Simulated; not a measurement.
**HgSe: a single-point run**

Aim: a sound single-point run of HgSe. The structure is shown as the input types it. The cell is built on a prototype (rocksalt) and needn't be the phase found in nature.

Method: density functional or hybrid calculation with the settings of its input, plane waves (as first typed).

7 further runs of the same task are left out: 2 for a known fault of the program, 5 that didn't finish.

## 1. The structure to begin with

It takes space group Fm-3m (No. 225, cubic). Conventional cell: a = 5.739 Å, b = 5.739 Å, c = 5.739 Å, α = 90.00°, β = 90.00°, γ = 90.00°. Around Hg (site symmetry m-3m) lie 6 Se at 2.87 Å. Around Se (site symmetry m-3m) lie 6 Hg at 2.87 Å.

As a file:

```cif
data_structure
_symmetry_space_group_name_H-M 'Fm-3m'
_symmetry_Int_Tables_number 225
_cell_length_a 5.7386
_cell_length_b 5.7386
_cell_length_c 5.7386
_cell_angle_alpha 90.000
_cell_angle_beta 90.000
_cell_angle_gamma 90.000
_cell_volume 188.98
loop_
_atom_site_label
_atom_site_type_symbol
_atom_site_symmetry_multiplicity
_atom_site_Wyckoff_symbol
_atom_site_fract_x
_atom_site_fract_y
_atom_site_fract_z
_atom_site_occupancy
Hg1 Hg 4 a 0.00000 0.00000 0.00000 1
Se1 Se 4 b 0.50000 0.00000 0.00000 1
```

## 2. Running it

File input.yaml:

```yaml
crystal:
  lattice:
    - [0.0, 2.8693166983, 2.8693166983]
    - [2.8693166983, 0.0, 2.8693166983]
    - [2.8693166983, 2.8693166983, 0.0]
  atoms:
    - { symbol: Hg, position: [0.0, 0.0, 0.0] }
    - { symbol: Se, position: [0.5, 0.5, 0.5] }
kpoints:
  mp_grid: { grid: [6, 6, 6] }
hamiltonian:
  xc: pbe
scf:
  occupations: { method: fermi_dirac, width: 0.02 }
  n_extra_bands: 4
  max_iter: 54
output:
  forces: true
  stress: true
  eigenvalues: true
basis:
  ecutwfc: 120
```

Started as:

```console
dft run input.yaml --threads 4 --pin off --max-ram 3686MiB --backend cpu --events-out ev --progress --plain --runs-dir out
```

What happens when this is run?

The run converged and reported no error, with warnings (cutoff below recommended). It gives a pressure of 65 GPa, which is large; a structure far from rest gives such values too, whatever the setting.

The suspect setting: basis.ecutwfc is 120. With so few plane waves the basis is incomplete by a wide margin. The potentials' recommended cutoff is 420 eV.

To check: delete basis.ecutwfc (the default then holds).

Cost: of two timed runs behind this (inputs of 2 atoms), the shorter took 1.6 s of wall time and the longer 2.6 s, on 4 threads (processor not recorded). Of these: PBE single point, 2.6 s. The program was a development build.
